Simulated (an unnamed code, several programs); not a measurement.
ZnSiP₂ as one 4-atom ordering (P-4m2) on the zincblende lattice, relaxed with PBE in the unnamed code (plane waves, PAW): space group P-4m2 (No. 115), tetragonal; conventional cell a = 3.750 Å, c = 5.489 Å, 19.30 Å³ an atom. Zn has 4 P at 2.35 Å; P has 2 Si at 2.30 Å and 2 Zn at 2.35 Å; Si has 4 P at 2.30 Å. The cell was then scaled with its shape and fractional coordinates held, which makes it stiffer than a relaxed compression. The calculation is spin-unpolarised, and the structure need not be a phase that has been made.

| V (Å³/atom) | E (meV/atom) |
| --- | --- |
| 18.140 | 20.69 |
| 18.719 | 4.88 |
| 19.298 | 0.00 |
| 20.456 | 16.70 |

(1) Pass a cubic E = c₀ + c₁u + c₂u² + c₃u³, with u = V − 19.153 Å³, through these points.

(2) Where is the minimum, and what bulk modulus follows?

(3) Predict the energy and the pressure at the withheld volume, 19.877 Å³.

Results:

(1) c₀ = 0.28, c₁ = -4.029, c₂ = 14.533, c₃ = -1.3588 (meV and Å³).

(2) dE/du = 0 at u = +0.141, so V₀ = 19.29 Å³. B = V₀ d²E/dV² = 19.29 × (2c₂ + 6c₃u) = 19.29 × 27.912 = 539 meV/Å³, and 1 meV/Å³ is 0.16022 GPa: 86 GPa. A third-order Birch-Murnaghan fit to all five points gives 19.30 Å³ and 85 GPa.

(3) With u = +0.724: E ≈ 4.47 meV and P = −dE/dV ≈ -2.38 GPa. The run gives 4.42 meV and, from its stress, -2.37 GPa.

Cost: 5 of the runs behind this (PBE single point; inputs of 4 atoms) took 2.4 to 2.6 s of wall time each (median 2.5 s), on 2 threads of Arm Neoverse V1. Launch command: `dft run input.yaml --threads 2 --pin off --max-ram 2764MiB --backend cpu --events-out ev --progress --plain --runs-dir out`. The hosts were shared, and the unnamed code was a development build.
